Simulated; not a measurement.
C2H2 on the (100) surface of W, space group Im-3m (No. 229) (top face towards +c; held atoms: 1, 2, 3, 4, 5, 6, 7, 8), two molecules per 40.5 Å². Starting structure (upright, lowest atom H over a top W site; the molecule's atoms stand last):

```xyz
28
Lattice="6.3671 0.0000 0.0000 0.0000 6.3671 0.0000 0.0000 0.0000 27.6892" Properties=species:S:1:pos:R:3 pbc="T T T"
W     1.5918    4.7753    8.0000
W     1.5918    1.5918    8.0000
W     4.7753    4.7753    8.0000
W     4.7753    1.5918    8.0000
W     3.1836    3.1836    9.5918
W     3.1836    0.0000    9.5918
W     0.0000    3.1836    9.5918
W     0.0000    0.0000    9.5918
W     4.7753    1.5918   11.1397
W     4.7753    4.7753   11.1397
W     1.5918    1.5918   11.1397
W     1.5918    4.7753   11.1397
W     0.0000    0.0000   12.8006
W     0.0000    3.1836   12.8006
W     3.1836    0.0000   12.8006
W     3.1836    3.1836   12.8006
W     1.5918    4.7753   14.1851
W     1.5918    1.5918   14.1851
W     4.7753    4.7753   14.1851
W     4.7753    1.5918   14.1851
C     4.7753    1.5918   19.0388
C     4.7753    1.5918   17.8335
H     4.7753    1.5918   20.0972
H     4.7753    1.5918   16.7751
C     7.9589    4.7753   19.0388
C     7.9589    4.7753   17.8335
H     7.9589    4.7753   20.0972
H     7.9589    4.7753   16.7751
```

Computed with DFT PBE, scalar-relativistic, plane waves, PAW. Settings: cutoff 420 eV, Γ-centred mesh 3×3×1 on the computed 28-atom cell, Gaussian smearing of 0.10 eV; no spin polarisation. A dipole correction removes the field between periodic images along c.

E_ads is per molecule, from the clean relaxed slab and the free relaxed molecule; negative means bound; no zero-point or thermal terms, forces under 0.04 eV/Å, and the free molecule is spin-polarised where open-shell. Heights count from the highest slab atom.

Problem. How strongly does it adsorb?

Solution. 0.03 eV.

Problem. Does the molecule survive, and how close does it come to the surface?

Solution. It stays whole. Its lowest atom lies 4.16 Å over the highest slab atom; shortest contacts H–W 4.17 Å.

Problem. How do the dipole along +c and the top face's work function change?

Solution. The dipole changes by 0.000 e·Å a cell, the work function by 0.00 eV.

Each end is the local minimum that its start leads to. This functional has no dispersion correction, so weak binding is underestimated.

Wall times, where recorded: PBE cell relaxation, 5 s on 2 threads of AMD EPYC 7R32 (Zen 2); PBE single point (3 runs, 8 to 28 atoms), 1.8 to 18 s each on 4 threads of Arm Neoverse V2; PBE relaxation (3 runs, 4 to 28 atoms), 8.4 s to 4.1 min each on 4 threads of Arm Neoverse V2. Launch command of the longest: `dft run input.yaml --threads 4 --pin off --max-ram 10240MiB --backend cpu --events-out ev --progress --plain --runs-dir out`. Each time covers all that its run computed. The hosts were shared, so the times are rough. The program was a development build.
